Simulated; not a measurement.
B₃Sb₂As, ordered on the zincblende lattice (P3m1) with 6 atoms a cell, relaxed with r2SCAN. The symmetry is P3m1 (No. 156, trigonal); a = 3.610 Å, c = 8.844 Å in the conventional setting, 16.64 Å³ an atom. Around As lie 4 B at 2.06–2.19 Å; around Sb lie 4 B at 2.23–2.28 Å; around Sb lie 4 B at 2.23–2.26 Å; around B lie 3 As at 2.19 Å and 1 Sb at 2.28 Å; around B lie 4 Sb at 2.23–2.26 Å; around B lie 1 As at 2.06 Å and 3 Sb at 2.23 Å.

3 runs of a PAW code on this cell differ in the functional (and in the settings that go with it). Levels are in eV from each run's valence top; v1 is the last filled band, c1 the first empty one.

Run A, mean stress -1.4 GPa (compression positive):
```tsv
point	v5	v3	v1	c1	c2	c3
Γ	-1.29	-0.26	0.00	1.74	3.34	3.55
M	-4.38	-3.75	-2.49	1.31	1.75	2.99
K	-6.18	-3.58	-2.99	2.49	2.50	2.70
A	-2.29	-0.88	-0.47	1.78	3.49	3.68
L	-5.08	-3.54	-1.90	1.61	2.18	2.66
H	-5.58	-4.33	-3.85	4.09	4.35	4.53
```

Run B, mean stress -1.5 GPa (compression positive):
```tsv
point	v5	v3	v1	c1	c2	c3
Γ	-1.32	-0.26	0.00	2.40	4.01	4.20
M	-4.44	-3.81	-2.53	1.97	2.42	3.66
K	-6.28	-3.63	-3.03	3.15	3.17	3.37
A	-2.32	-0.90	-0.48	2.44	4.16	4.35
L	-5.16	-3.60	-1.93	2.27	2.85	3.33
H	-5.67	-4.40	-3.91	4.78	5.04	5.23
```

Run C, mean stress 0.0 GPa (compression positive):
```tsv
point	v5	v3	v1	c1	c2	c3
Γ	-1.26	-0.26	0.00	1.19	2.81	2.95
M	-4.23	-3.63	-2.41	0.90	1.33	2.51
K	-5.90	-3.46	-2.90	2.05	2.07	2.24
A	-2.24	-0.87	-0.48	1.23	2.94	3.14
L	-4.90	-3.42	-1.85	1.15	1.78	2.16
H	-5.35	-4.17	-3.73	3.65	3.89	4.02
```

Question: Match the runs to r2SCAN, HSE06, PBE0.

Answer: A is HSE06, B is PBE0, C is r2SCAN. In order of the gap: r2SCAN 0.84, HSE06 1.25, PBE0 1.91 eV. The stress vanishes for r2SCAN, which relaxed the cell.

(Calculated; spin-unpolarised; the phase may be known or hypothetical.)

No spin-orbit coupling is included; it can move band edges with weight on the heavy atoms by tenths of an eV.

The stress of a hybrid is loosely converged in these runs.

The meshes of the hybrids are coarse, so their gaps aren't converged to the digits shown.

Wall time of the runs with 6 atoms in the input: PBE band structure, 3 s; r2SCAN single point, 4.1 s; PBE relaxation, 11 s; r2SCAN relaxation, 15 s; HSE06 single point, 29 s; PBE0 single point, 30 s. They ran on 4 threads of AMD EPYC 9R45 (Zen 5). Launch command: `dft run input.yaml --threads 4 --pin off --max-ram 6451MiB --backend cpu --events-out ev --progress --plain --runs-dir out`. This isn't a like-for-like benchmark. The hosts were shared, and the program was a development build.
